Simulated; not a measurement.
Computed with an electronic-structure code, not measured. Plane-wave DFT: an element X is put into a periodic supercell of the crystal below and the atoms relax. X is one of the candidates, and is told by the neutral defect's formation energy over the elements (uncorrected), its moments where the run had spin, and its relaxed neighbours, eight at most.

```
cell
1.0
     3.5831    0.0000    0.0000
     0.0000    3.5831    0.0000
     0.0000    0.0000    3.5831
Gd Zn
1 1
Direct
  0.0000 0.0000 0.0000
  0.5000 0.5000 0.5000
```

| quantity | value |
| --- | --- |
| host atoms in supercell | 16 |
| functional | r2SCAN |
| wave cutoff | 500 eV |
| k mesh | 4, 4, 4 |
| k shift | 0, 0, 0 mesh steps |
| gaussian smearing | 0.05 eV |
| start displacement | 0.03 angstrom |
| electrons started on | no chosen atoms |
| candidate elements | Li, P, Ca, Fe, In, Ba |
| found formation energy | 0.152 eV |
| found moment change of cell | -8.27 muB |
| found absolute moment of cell | 53.75 muB |
| found largest move from host sites | 0.232 angstrom |
| found added atom moment | 0 muB |

| supercell vector | supercell times a (host cell vectors) | supercell times b (host cell vectors) | supercell times c (host cell vectors) |
| --- | --- | --- | --- |
| A | 0 | -2 | 0 |
| B | 0 | -1 | 2 |
| C | -2 | -1 | 0 |

```
change element  change kind  change place a (host cell vectors)  change place b (host cell vectors)  change place c (host cell vectors)
             X        on Gd                                  -1                                  -2                                   1
```

```
found neighbour element  found neighbour distance (angstrom)
                     Zn                                 3.14
                     Zn                                 3.14
                     Zn                                 3.14
                     Zn                                 3.14
                     Zn                                 3.14
                     Zn                                3.141
                     Zn                                3.142
                     Zn                                3.142
```

Q: Which element is X?

A: In.

Caveats: Gd without a U keeps its half-filled shell, but its 4f levels lie too near the Fermi level; open f or d shells may hold a state above the lowest; one random start near the defect, so other minima are possible; the supercell is small.

Wall-clock times: r2SCAN cell relaxation (2 atoms), 9.1 s; r2SCAN single point (16 atoms), 35 s; r2SCAN relaxation (16 atoms), 8.4 min. They ran on 8 threads of Intel Xeon 6975P-C (Granite Rapids). Launch command: `dft run input.yaml --threads 8 --pin off --max-ram 14336MiB --backend cpu --events-out ev --progress --plain --runs-dir out`. This isn't a like-for-like benchmark. The machines were shared, so the times are rough. The program was a development build.
